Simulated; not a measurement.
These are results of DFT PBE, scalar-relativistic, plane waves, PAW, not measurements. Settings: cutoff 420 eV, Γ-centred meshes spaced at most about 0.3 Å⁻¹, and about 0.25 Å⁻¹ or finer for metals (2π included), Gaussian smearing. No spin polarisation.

These are static total energies at zero pressure.

Question: Which of these relaxed structures of Ta₂W₃ is the lowest in energy?
A.

```
CELL_PARAMETERS angstrom
0.00000 2.30122 11.36101
1.60934 0.00000 11.36101
1.60934 2.30122 0.00000
ATOMIC_POSITIONS crystal
Ta 0.60067 0.60067 0.39933
Ta 0.39933 0.39933 0.60067
W 0.20183 0.20183 0.79817
W 0.79817 0.79817 0.20183
W 0.00000 0.00000 0.00000
```

B.

```
CELL_PARAMETERS angstrom
0.00000 2.30168 11.40959
1.60669 0.00000 11.40959
1.60669 2.30168 0.00000
ATOMIC_POSITIONS crystal
Ta 0.69708 0.69708 0.30292
Ta 0.30292 0.30292 0.69708
W 0.09660 0.09660 0.90340
W 0.90340 0.90340 0.09660
W 0.50000 0.50000 0.50000
```

C.

```
CELL_PARAMETERS angstrom
-1.61229 1.61229 8.09789
1.61229 -1.61229 8.09789
1.61229 1.61229 -8.09789
ATOMIC_POSITIONS crystal
Ta 0.59969 0.59969 0.00000
Ta 0.40031 0.40031 0.00000
W 0.00000 0.00000 0.00000
W 0.20288 0.20288 0.00000
W 0.79712 0.79712 0.00000
```

Answer: C. The next of these, A, lies 47 meV/atom higher. Forms: C I4/mmm; A Fmmm; B Fmmm. Counting all near atoms (those within 1.25 times the shortest distance at each site; a plus sign parts nearer from farther groups): C has Ta 8+6, W 8+6; A has Ta 8+6, W 8+6; B has Ta 8+6, W 8+6. All come from invented guesses. Shaken at random and relaxed again, A came back. Shaken at random and relaxed again, C came back.

For metals, differences of a few meV/atom aren't resolved. Spin–orbit coupling, which can matter for Ta and W, is left out. Cells without such a test can be saddle points. Some structure types and database cells were kept out of the candidates from the start, so a known form may be missing.
